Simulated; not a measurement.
**YbS (antiNiAs): a single-point run**

The task is a single-point run on YbS (antiNiAs). The structure is shown as the input types it.

Computed with an electronic-structure code (DFT PBE, scalar-relativistic, plane waves, PAW, unless a step's input says otherwise).

1 further run of the same task is left out (it didn't finish). Runs told in other sessions of the task aren't counted.

### 1 The system as given

It takes space group P6_3/mmc (No. 194, hexagonal). Conventional cell: a = 3.864 Å, b = 3.864 Å, c = 6.858 Å, α = 90.00°, β = 90.00°, γ = 120.00°. Yb (site symmetry -6m2) has 6 S at 2.81 Å in its first shell of neighbours. S (site symmetry -3m) has 6 Yb at 2.81 Å in its first shell of neighbours.

As a file:

```cif
data_structure
_symmetry_space_group_name_H-M 'P 1'
_symmetry_Int_Tables_number 1
_cell_length_a 3.8639
_cell_length_b 3.8639
_cell_length_c 6.8583
_cell_angle_alpha 90.000
_cell_angle_beta 90.000
_cell_angle_gamma 120.000
_cell_volume 88.67
loop_
_atom_site_label
_atom_site_type_symbol
_atom_site_fract_x
_atom_site_fract_y
_atom_site_fract_z
_atom_site_occupancy
Yb1 Yb 0.33333 0.66667 0.25000 1
Yb2 Yb 0.66667 0.33333 0.75000 1
S1 S 0.00000 0.00000 0.00000 1
S2 S 0.00000 0.00000 0.50000 1
```

### 2 Running it

input.yaml

```yaml
crystal:
  lattice:
    - [3.863876978189, 0.0, 0.0]
    - [-1.931938489095, 3.34621562021, 0.0]
    - [0.0, 0.0, 6.8583495169]
  atoms:
    - { symbol: Yb, position: [0.3333333333333, 0.6666666666667, 0.25] }
    - { symbol: Yb, position: [0.6666666666667, 0.3333333333333, 0.75] }
    - { symbol: S, position: [0.0, 0.0, 0.0] }
    - { symbol: S, position: [0.0, 0.0, 0.5] }
basis:
  ecutwfc: 420
  ecutrho_ratio: 4
kpoints:
  mp_grid: { grid: [1, 1, 1] }
hamiltonian:
  xc: pbe
scf:
  occupations: { method: gaussian, width: 0.05 }
  max_iter: 75
output:
  forces: true
  stress: true
```

Launch:

```sh
> dft run input.yaml --threads 2 --pin off --max-ram 2662MiB --backend cpu --events-out ev --progress --plain --runs-dir out
```

Q: Will this input give a usable result? If not, why, and what should change?

This run ends as converged. It gives a pressure of 17 GPa, which is large; a structure far from rest gives such values too, whatever the setting.

Look at the input: kpoints.mp_grid.grid is [1, 1, 1]. The zone is sampled at a single point, which suits only large cells or molecules.

The test: set kpoints.mp_grid.grid to [10, 10, 6].

Of two timed runs behind this (inputs of 4 atoms), the shorter took 0.43 s of wall time and the longer 29 s, on 2 threads of Arm Neoverse V2. Of these: PBE single point, 29 s. The hosts were shared, so the times are rough. The program was a development build.
